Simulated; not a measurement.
# HfS2: the cost of one run

Program: an electronic-structure code. Level of theory: DFT PBE, scalar-relativistic, plane waves, PAW. These are calculated values, not measurements.

**1. The starting structure**

It takes space group P-3m1 (No. 164, trigonal). Conventional cell: a = 3.652 Å, b = 3.652 Å, c = 29.874 Å, α = 90.00°, β = 90.00°, γ = 120.00°. Hf (site symmetry -3m) has 6 S at 2.56 Å as nearest neighbours. S (site symmetry 3m) is surrounded by 3 Hf at 2.56 Å.

Structure file:

```
CELL_PARAMETERS angstrom
3.65176 0.00000 0.00000
-1.82588 3.16251 0.00000
0.00000 0.00000 29.87379
ATOMIC_POSITIONS crystal
Hf 0.00000 0.00000 0.30127
S 0.66667 0.33333 0.25284
S 0.33333 0.66667 0.34969
```

The start is the relaxed end of an invented cell (made as: species swapped into a sheet of the PrP2 type), taken up again for a closer look.

Only a and b are periodic; c spans vacuum, so the box's volume, pressure and space group aren't properties of the sheet.

**2. The guess as it stands, on a coarse mesh**

Input file input.yaml:

```yaml
crystal:
  lattice:
    - [3.651756, 0.0, 0.0]
    - [-1.825878, 3.162513, 0.0]
    - [0.0, 0.0, 29.873785]
  atoms:
    - { symbol: Hf, position: [0.0, 0.0, 0.301267] }
    - { symbol: S, position: [0.666667, 0.333333, 0.252844] }
    - { symbol: S, position: [0.333333, 0.666667, 0.349691] }
  periodic: [true, true, false]
basis:
  ecutwfc: 420
kpoints:
  mp_grid: { grid: [6, 6, 1] }
hamiltonian:
  xc: pbe
scf:
  occupations: { method: gaussian, width: 0.1 }
  lower_state_search: "off"
output:
  forces: true
  stress: true
  eigenvalues: true
```

Run with:

```console
dft run input.yaml --threads 1 --pin off --max-ram 3072MiB --backend cpu --events-out ev --progress --plain --runs-dir out
```

Q: Estimate wall time and peak memory on 1 thread of Arm Neoverse V2, shared host.

About 3.7 s, with a peak of 0.47 GiB.
